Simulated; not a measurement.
# Phonon spectrum of PbS

Method: DFT PBE, scalar-relativistic, plane waves, PAW. Settings: 420 eV plane-wave cutoff, Γ-centred 12×12×6 mesh, Fermi-Dirac smearing of 0.15 eV. No spin polarisation. Phonons by linear response, acoustic sum rule imposed.

Equilibrium structure at this level:
```yaml
crystal:
  lattice:
    - [4.15282, 0.00000, 0.00000]
    - [-2.07641, 3.59645, 0.00000]
    - [0.00000, 0.00000, 7.35903]
  atoms:
    - { symbol: Pb, position: [0.00000, 0.00000, 0.50000] }
    - { symbol: Pb, position: [0.00000, 0.00000, 0.00000] }
    - { symbol: S, position: [0.66667, 0.33333, 0.25000] }
    - { symbol: S, position: [0.33333, 0.66667, 0.75000] }
```

It was reached by relaxing an invented guess, and it needn't be the stable form of this composition. In a metal, frequencies and elastic constants depend on the k mesh and the smearing, soft modes and shear constants most. Spin–orbit coupling is left out, which matters for heavy elements. The q mesh is coarse, so values between its points are rough. A semilocal functional can close a gap that the real compound has.

Force constants from linear response on a 2×2×1 q mesh.

Question: Is the structure dynamically stable on the q mesh?

Answer: No: at q = (0.000, -0.500, 0.000) a mode is imaginary, 66i cm⁻¹.

Question: Give the frequencies (cm⁻¹) at the zone-boundary points of high symmetry (interpolated where a point lies off the q mesh).

Answer:
| point | q | frequencies |
| --- | --- | --- |
| M | 0.500 0.000 0.000 | 66i 15 35 43 58 62 84 85 109 171 190 211 |
| K | 0.333 0.333 0.000 | 18 47 47 69 72 72 124 124 135 152 152 167 |
| A | 0.000 0.000 0.500 | 26 26 26 26 79 79 135 135 135 135 157 157 |
| L | 0.500 0.000 0.500 | 39 39 52 52 73 73 129 129 135 135 164 164 |
| H | 0.333 0.333 0.500 | 50 50 59 59 62 62 124 124 152 152 152 152 |

Run time: the PBE phonon run behind this took 9.6 min of wall time on one thread of Arm Neoverse V2, with a peak memory of 1.6 GiB. Command: `dft run input.yaml --threads 1 --pin off --max-ram 2560MiB --backend cpu --events-out ev --progress --plain --runs-dir out`. The host was shared, so the time is rough. The program was a development build.
